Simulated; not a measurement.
All numbers below come from DFT PBE, scalar-relativistic, plane waves, PAW. Cutoff 420 eV, Γ-centred meshes of about 0.25 Å⁻¹ or finer for metals and 0.3 Å⁻¹ for insulators (2π included), Gaussian smearing. No spin polarisation.

These are static total energies at zero pressure.

Two forms of RbLaSn₃ were relaxed alike.

A. Space group P4mm (No. 99), tetragonal, a = 5.306 Å, c = 6.754 Å. Around Rb lie 8 Sn at 3.97–4.00 Å, 4 La at 4.23 Å and 4 Sn at 4.63 Å; La is surrounded by 6 Sn at 3.23–3.43 Å and 4 Rb at 4.23 Å; Sn on a site of symmetry 2mm has 2 Sn at 3.09 Å, 2 La at 3.23 Å, 4 Sn at 3.75 Å, 2 Rb at 3.97 Å and 2 Rb at 4.63 Å; around Sn on a site of symmetry 4mm lie 4 Sn at 3.09 Å, 2 La at 3.33–3.43 Å and 4 Rb at 4.00 Å.

B. Space group P6_3/mmc (No. 194), hexagonal, a = 7.631 Å, c = 7.631 Å. Rb has 6 Sn at 3.85 Å and 6 Sn at 4.17 Å; La has 6 Sn at 3.33 Å and 2 La at 3.82 Å; Sn has 2 Sn at 2.90 Å, 2 La at 3.33 Å, 2 Rb at 3.85 Å and 2 Rb at 4.17 Å.

**Question.** Which form is favoured at zero pressure, and by what margin per atom?

**Answer.** B is lower, by 18 meV/atom. A has space group P4mm (No. 99), 38.0 Å³/atom and no gap on its mesh; B has space group P6_3/mmc (No. 194), 38.5 Å³/atom and no gap. Counting all near atoms (those within 1.25 times the shortest distance at each site; a plus sign parts nearer from farther groups; a slash parts the counts of unlike sites), A has Rb 16, La 6, Sn 6/4+4 and B has Rb 12+6, La 6+2, Sn 2+2. Both come from trial cells of a structure search, whose lowest cell (Pmmm, 35.7 Å³/atom) lies 164 meV/atom below the lower of the two.

For metals, differences of a few meV/atom aren't resolved. Cells relaxed within their symmetry can be saddle points. Some types were kept out of the candidates beforehand, so the set may lack a known form.

Cost: 3 of the runs behind this (PBE cell relaxation; inputs of 5 to 10 atoms) needed 6.7 to 7.1 min of wall time each, on one thread of Intel Xeon at 2.5 GHz (Skylake/Cascade Lake). Launch command: `dft run input.yaml --threads 1 --pin off --max-ram 2560MiB --backend cpu --events-out ev --progress --plain --runs-dir out`. The hosts were shared with other jobs. The program was a development build.
